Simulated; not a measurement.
## A sheet of Zr2CO2 under strain

A free-standing layer, 5 atoms in a cell of 3.195 × 3.195 Å at 120° (terminated MXene, hcp type), 5.11 Å between its outer nuclei, built from a prototype, its stability not tested in these runs. The program: PBE+D3(BJ), PAW, 420 eV, 12×12×1 mesh. It is strained by x per cent equally along both axes, atoms relaxed; y is the tensile stress along x per length. The small cell can't ripple, as a free sheet would under compression.

```tsv
x (%)	y (N/m)
-4.0	-17.29
-2.0	?
0.0	0.01
2.0	6.99
4.0	12.90
7.0	19.79
```

**Question.** Fit y = c1 x + c2 x² to the other rows, give the stiffness, and predict the missing row.

**Answer.** Least squares on the rows shown. y = 3.7760 x − 0.13586 x². The stiffness C11 + C12 is 100 c1 = 378 N/m, and the parabola would peak at x = 14 %, far outside the rows, so that is no strength. At x = -2.0 the fit asked for gives -8.10 N/m. The run gave -8.08 N/m, so the fit is 0.02 N/m too low, within twice the rms miss on the fitted rows (0.02 N/m).

Wall-clock times with 5 atoms in the input, where recorded: PBE+D3(BJ) cell relaxation, 22 s; PBE+D3(BJ) relaxation (5 runs), 38 to 84 s each. They ran on one thread (processor not recorded). The times give a sense of scale, and aren't a controlled comparison. The program was a development build.
